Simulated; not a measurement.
**Relaxing iron (A15)**

Computed with DFT, PBE, plane waves (420 eV) with PAW, scalar-relativistic.

k-point mesh 6×6×6, Fermi-Dirac smearing 0.1 eV, no spin polarisation. Cell and atoms relax.

Starting structure:

```
Fe
1.0
     4.55029    0.00000    0.00000
     0.00000    4.55029    0.00000
     0.00000    0.00000    4.55029
Fe
8
Direct
  0.00000 0.00000 0.00000
  0.50000 0.50000 0.50000
  0.25000 0.00000 0.50000
  0.75000 0.00000 0.50000
  0.50000 0.25000 0.00000
  0.50000 0.75000 0.00000
  0.00000 0.50000 0.25000
  0.00000 0.50000 0.75000
```

Q: What cell does the relaxation end in?

A: Pm-3n with a = 4.378 Å; 10.49 Å³ per atom against 11.78 at the start (-10.9 %).

Q: How much energy does the relaxation gain?

A: 106.2 meV per atom.

Spin polarisation is off here; a magnetic state may lie lower.

Run time: the PBE relaxation behind this (8 atoms in its input) took 36 s (wall time) on 2 threads (processor not recorded). The program was a development build.
